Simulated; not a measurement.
**Two states of FeP**

```
Fe P
1.0
     2.50863    2.50863    0.00000
    -2.50863    2.50863    0.00000
     0.00000    0.00000    5.01725
Fe P
2 2
Direct
  0.00000 0.00000 0.00000
  0.50000 0.50000 0.50000
  0.00000 0.00000 0.50000
  0.50000 0.50000 0.00000
```

Method: PBE, with U_eff = 5.87 eV on Fe d (all-electron-ortho-atomic projectors); PAW, plane waves to 420 eV, 7×7×5 Γ-centred mesh, gaussian occupations (width 0.0344 eV), atoms fixed.

State A: Fe1 up, Fe2 down (collinear spin). State B: Fe1 up, Fe2 up (collinear spin).

**Question.** Which state is lower, and how do they differ?

**Answer.** State B is lower by 18.2 meV an atom at zero smearing.

```
state  free energy (meV/atom)  largest moment in a small sphere (μB)  net moment (μB/cell)  gap on mesh (eV)  pressure (GPa)  largest force (eV/Å)
    A                    18.1                                   3.32                  0.00             metal             4.8                  0.00
    B                     0.0                                   3.32                  6.16             metal             4.8                  0.00
```

Origin: a known structure type with other elements, at an estimated volume, so it need not be a known compound.

Of two timed runs behind this (inputs of 4 atoms), the shorter needed 73 s of wall time and the longer 81 s, on one thread (processor not recorded). The program was a development build.
